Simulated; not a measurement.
input.yaml

```yaml
crystal:
  lattice:
    - [14.0, 0.0, 0.0]
    - [0.0, 14.4, 0.0]
    - [0.0, 0.0, 14.8]
  atoms:
    - { symbol: Sc, position: [0.5, 0.5, 0.5], spin: 1.0 }
  symmetry: { detect: false, time_reversal: true }
hamiltonian:
  xc: r2scan
  pseudopotentials:
    kind: paw
    paw:
      Sc: "pseudopotentials/Sc.paw"
basis:
  ecutwfc: 500
  fft_grid_basis: typed
kpoints:
  mp_grid: { grid: [1, 1, 1], shift: [0, 0, 0] }
magnetization:
  spin_polarized: true
scf:
  occupations: { method: fermi_dirac, width: 0.01 }
```

Output

```
Engine: dft, aarch64-unknown-linux-gnu
Pseudopotentials: kind: paw
Pseudopotential: Sc, paw, valence charge 11, recommended cutoff 500 eV (meta_gga) 
Functional definition: r2SCAN
  parameter k0 = 0.174
  parameter k1 = 0.065
  parameter a1 = 4.9479
  exchange = r2scan_x(k0 = k0, k1 = k1, a1 = a1)
  correlation = r2scan_c
Crystal: 1 atoms, lattice volume = 2983.680 Å³
Basis set: ecut = 500 eV, 75747 PW (Γ), exchange–correlation on 432×432×432 points (64 copies of the dense FFT grid, shifted against one another)
Bands: 10, of which v1, the nominal top of the filled ones, is band 6 counted from 1 (5 counted from 0)
Symmetry: 1 space group operations
k-points: 1
Non-local potential: Sc, projectors of the file, l = 0: 3, l = 1: 2, l = 2: 3, l = 3: 1
PAW form: soft (Blöchl's): semilocal exchange-correlation on the pseudo side does not see the compensation charge
PAW frozen core: Sc, regenerated for the run's functional (the file was generated under x = pbe(κ = 0.804, μ = 0.2195149727645171), c = pbe(β = 0.06672455060314922))
PAW one-centre angular grid: Sc, 590 points (default); XC on 160 Gauss nodes
Initial density: superposition of atomic densities (neutral atoms: chi_scale 0, normalization atom)
Starting moments: Σ|m| = 1 μB on 1 of 1 site
Initial wavefunctions: pseudopotential atomic-orbital guess
Functional: x = r2scan, c = r2scan; τ floored in thin density (d = 2e-4 eV/Å³)
iter 1 solved again at ethr=5.95e-4 eV; its pass at ethr=3.10e-3 eV (dr2=6.54e-2 eV) is discarded
SCF iter   1: F=—  HF=-2135.948446 eV  |F-HF|=—  |Δ(HF+E_count)|=         —  Δρ=2.80e-3 (↑2.80e-3 ↓3.00e-4)  dr2=6.52e-2  dr2_τ=3.73e-3  dr2_m=5.32e-2  M=1.000 μB ∫|m|=1.016 μB  β_m=1.00  ethr=5.95e-4  ⟨swp⟩=1.5  Hψ=172  notcnv=0
Mixer restart at iter 1: flushing history
SCF iter   2: F=—  HF=-2136.613172 eV  |F-HF|=—  |Δ(HF+E_count)|=         —  Δρ=4.35e-3 (↑4.35e-3 ↓8.33e-4)  dr2=2.89e-1  dr2_τ=7.31e-3  dr2_m=1.20e-1  M=1.000 μB ∫|m|=1.056 μB  β_m=1.00  ethr=5.93e-4  ⟨swp⟩=2.5  Hψ=42  notcnv=0
spin=Collinear: Resta preconditioning applied to the charge; magnetization (m = ρ↑ − ρ↓) channel mixes plain (no charge-response kernel on spin).
SCF iter   3: F=—  HF=-2136.421127 eV  |F-HF|=—  |Δ(HF+E_count)|=   1.92e-1  Δρ=5.99e-4 (↑4.58e-4 ↓5.99e-4)  dr2=1.07e-2  dr2_τ=3.53e-4  dr2_m=3.79e-3  M=1.000 μB ∫|m|=1.192 μB  β_m=1.00  ethr=4.55e-4  ⟨swp⟩=3.0  Hψ=57  notcnv=0
SCF iter   4: F=—  HF=-2136.461123 eV  |F-HF|=—  |Δ(HF+E_count)|=   4.00e-2  Δρ=4.61e-4 (↑4.61e-4 ↓4.34e-4)  dr2=1.10e-2  dr2_τ=9.37e-5  dr2_m=2.29e-3  M=1.000 μB ∫|m|=1.344 μB  β_m=1.00  ethr=9.71e-5  ⟨swp⟩=3.0  Hψ=47  notcnv=0  κ⁻¹=1.0e0(r=1)
SCF iter   5: F=—  HF=-2136.486131 eV  |F-HF|=—  |Δ(HF+E_count)|=   2.50e-2  Δρ=4.08e-4 (↑3.99e-4 ↓4.08e-4)  dr2=1.21e-2  dr2_τ=6.94e-5  dr2_m=1.52e-3  M=1.000 μB ∫|m|=1.436 μB  β_m=1.00  ethr=9.71e-5  ⟨swp⟩=3.5  Hψ=43  notcnv=0  κ⁻¹=7.8e-2(r=2)
SCF iter   6: F=—  HF=-2136.491595 eV  |F-HF|=—  |Δ(HF+E_count)|=   5.46e-3  Δρ=3.99e-4 (↑3.86e-4 ↓3.99e-4)  dr2=1.19e-2  dr2_τ=6.19e-5  dr2_m=1.40e-3  M=1.000 μB ∫|m|=1.453 μB  β_m=1.00  ethr=9.71e-5  ⟨swp⟩=2.0  Hψ=25  notcnv=0  κ⁻¹=1.5e-3(r=3)
SCF iter   7: F=—  HF=-2136.577520 eV  |F-HF|=—  |Δ(HF+E_count)|=   8.59e-2  Δρ=1.85e-4 (↑1.85e-4 ↓1.39e-4)  dr2=1.39e-3  dr2_τ=2.15e-5  dr2_m=2.36e-4  M=1.000 μB ∫|m|=1.791 μB  β_m=1.00  ethr=9.71e-5  ⟨swp⟩=7.0  Hψ=89  notcnv=0  κ⁻¹=3.8e-5(r=4)
SCF iter   8: F=—  HF=-2136.576372 eV  |F-HF|=—  |Δ(HF+E_count)|=   1.15e-3  Δρ=1.23e-4 (↑1.23e-4 ↓1.14e-4)  dr2=5.77e-4  dr2_τ=5.02e-6  dr2_m=1.77e-4  M=1.000 μB ∫|m|=1.731 μB  β_m=1.00  ethr=1.27e-5  ⟨swp⟩=4.0  Hψ=66  notcnv=0  defer=1  κ⁻¹=3.0e-5(r=5)
SCF iter   9: F=—  HF=-2136.580521 eV  |F-HF|=—  |Δ(HF+E_count)|=   4.15e-3  Δρ=8.17e-5 (↑8.17e-5 ↓6.24e-5)  dr2=8.68e-5  dr2_τ=3.60e-6  dr2_m=1.15e-4  M=1.000 μB ∫|m|=1.817 μB  β_m=1.00  ethr=5.24e-6  ⟨swp⟩=5.0  Hψ=62  notcnv=0  defer=1  κ⁻¹=2.4e-5(r=6)
SCF iter  10: F=—  HF=-2136.581850 eV  |F-HF|=—  |Δ(HF+E_count)|=   1.33e-3  Δρ=1.99e-5 (↑1.10e-5 ↓1.99e-5)  dr2=1.42e-5  dr2_τ=3.56e-7  dr2_m=2.23e-6  M=1.000 μB ∫|m|=1.797 μB  β_m=1.00  ethr=7.89e-7  ⟨swp⟩=4.0  Hψ=56  notcnv=0  defer=1  κ⁻¹=2.3e-5(r=7)
SCF iter  11: F=—  HF=-2136.581924 eV  |F-HF|=—  |Δ(HF+E_count)|=   7.43e-5  Δρ=1.09e-5 (↑1.09e-5 ↓8.81e-6)  dr2=6.71e-6  dr2_τ=2.27e-7  dr2_m=1.57e-7  M=1.000 μB ∫|m|=1.801 μB  β_m=1.00  ethr=1.29e-7  ⟨swp⟩=3.0  Hψ=52  notcnv=0  defer=1  κ⁻¹=2.1e-5(r=8)
SCF iter  12: F=—  HF=-2136.582011 eV  |F-HF|=—  |Δ(HF+E_count)|=   8.73e-5  Δρ=5.60e-6 (↑3.80e-6 ↓5.60e-6)  dr2=7.90e-7  dr2_τ=2.69e-8  dr2_m=3.50e-7  M=1.000 μB ∫|m|=1.797 μB  β_m=1.00  ethr=6.10e-8  ⟨swp⟩=3.5  Hψ=47  notcnv=0  defer=1  κ⁻¹=1.1e-5(r=8)
SCF iter  13: F=—  HF=-2136.582018 eV  |F-HF|=—  |Δ(HF+E_count)|=   6.37e-6  Δρ=1.91e-6 (↑1.91e-6 ↓1.46e-6)  dr2=9.12e-8  dr2_τ=1.97e-9  dr2_m=5.42e-8  M=1.000 μB ∫|m|=1.798 μB  β_m=1.00  ethr=7.18e-9  ⟨swp⟩=3.5  Hψ=50  notcnv=0  defer=1  κ⁻¹=3.2e-6(r=8)
SCF iter  14: F=—  HF=-2136.582017 eV  |F-HF|=—  |Δ(HF+E_count)|=   8.32e-7  Δρ=1.10e-6 (↑1.10e-6 ↓8.18e-7)  dr2=2.52e-8  dr2_τ=4.23e-10  dr2_m=1.83e-8  M=1.000 μB ∫|m|=1.797 μB  β_m=1.00  ethr=8.29e-10  ⟨swp⟩=4.0  Hψ=47  notcnv=0  defer=1  κ⁻¹=2.8e-7(r=8)
SCF iter  15: F=—  HF=-2136.582018 eV  |F-HF|=—  |Δ(HF+E_count)|=   1.04e-6  Δρ=2.39e-7 (↑2.08e-7 ↓2.39e-7)  dr2=4.29e-9  dr2_τ=5.09e-11  dr2_m=4.37e-10  M=1.000 μB ∫|m|=1.797 μB  β_m=1.00  ethr=2.29e-10  ⟨swp⟩=4.0  Hψ=41  notcnv=0  defer=1  κ⁻¹=7.4e-7(r=8)
SCF iter  16: F=-2136.582018 eV  HF=-2136.582018 eV  |F-HF|=2.76e-8  |Δ(HF+E_count)|=   1.04e-7  Δρ=1.81e-7 (↑1.81e-7 ↓1.35e-7)  dr2=1.92e-9  dr2_τ=1.23e-11  dr2_m=1.27e-10  M=1.000 μB ∫|m|=1.797 μB  ethr=3.90e-11  ⟨swp⟩=1.0  Hψ=67  notcnv=0
SCF 1 converged in 16 iterations: F = -2136.582018 eV  dr2 = 1.92e-9
iteration 16: the least curvature of the free energy that was read at this close is 0.002 (0.110 in the run's own bands): near zero (its residual is 0.003), and the free energy falls along no way that was tried (none was if the reading's last walks met no value under 0.05); the search beside this close for states that part from it by one flipped spin was left: the run had been asked to end. To have that search made, resume the run if its error leaves work to a resume, else run the deck again in a fresh run directory
this state was not tested for a lower state beside it, because the mixer in use, unlike msr1, does not test its closes by its own steps (another_mixer; see scf.mixing.algorithm and scf.lower_state_search)
SCF converged after 16 iterations
Magnetization: 1.0000 μB (6.0000 up, 5.0000 down)
Absolute magnetization: 1.8159 μB (∫|ρ↑−ρ↓|, with the PAW one-centre terms)
Spin contamination: 0.4548 ħ² per cell (⟨S²⟩ above its minimum at these occupations)
Per-site moments (μB) at R_I (Å): [(1.000046526237394, 5.775)]
Free energy (F): -2136.582018 eV
Harris-Foulkes:  -2136.582018 eV  (|F-HF|=2.76e-8)
Internal energy: -2136.582018 eV  (E = F + TS)
E sigma→0 (E₀):  -2136.582018 eV
Fermi energy:    -2.899641 eV
--- Per-component energies (eV) ---
  E_band       = -324.107965
  E_kinetic    = 255.880358
  E_local      = -2075.955317  (includes V_loc(G=0)·N_el)
  E_nonlocal   = 87.288044
  E_hartree    = 829.364148
  E_xc         = -95.763849
  E_vxc        = -136.472416  (∫ρ·V_xc dr)
  E_paw        = -965.595153  (= ΣΔE_a)
  E_vpaw       = -123.791545  (= ΣTr[D̂ρ^β])
  E_aug_tail   = 0.000005  (compensation charges beyond the density's cutoff)
  E_vtau       = 10.215680  (kinetic-family band-sum trace: ∫τ·v_τ [+ j·A + Jᵃ·Aᵃ] dr)
  E_ewald      = -171.561761
  E_core_change = -0.238492  (= ΣΔE_core)
  E_smearing   = -0.000000  (= −TS)
  E_closure    = 0.000000  (closes the sum)
  Σ components = -2136.582018   (vs F -2136.582018, Δ=0.00e0)
--- Band table (eV) ---
  k-point 0 ↑: bands = ["-56.1957", "-33.9777", "-33.8326", "-33.8326", "-4.0942", "-3.5600", "-2.2323", "-2.2323", "-2.1473", "-1.7404"]
  k-point 0 ↓: bands = ["-55.4688", "-33.7351", "-32.7773", "-32.7773", "-3.8567", "-1.9652", "-1.8742", "-1.8742", "-1.4560", "-1.4302"]
Error: SIGTERM received: cancelled ahead of the end of the searches for a lower state and the checks behind the self-consistent cycle: the result that stood is reported, with what was made of it, and may lie above the state on which the run would have ended. A resume of goes on from the state saved last, or from a result that was left at `state.next`, and makes the searches and checks that nothing else bars: give the resume the same folder of runs
Name the folder of runs with --runs-dir
```

The calculation hadn't finished when its time ran out.

Cost: the run behind this was stopped at its time limit after 15 min of wall time on 4 threads of Arm Neoverse V2, with a peak memory of 5.7 GiB. Launch command: `dft run input.yaml --threads 4 --pin off --max-ram 10240MiB --backend cpu --events-out ev --progress --plain --runs-dir out`. The host was shared, and the program was a development build.
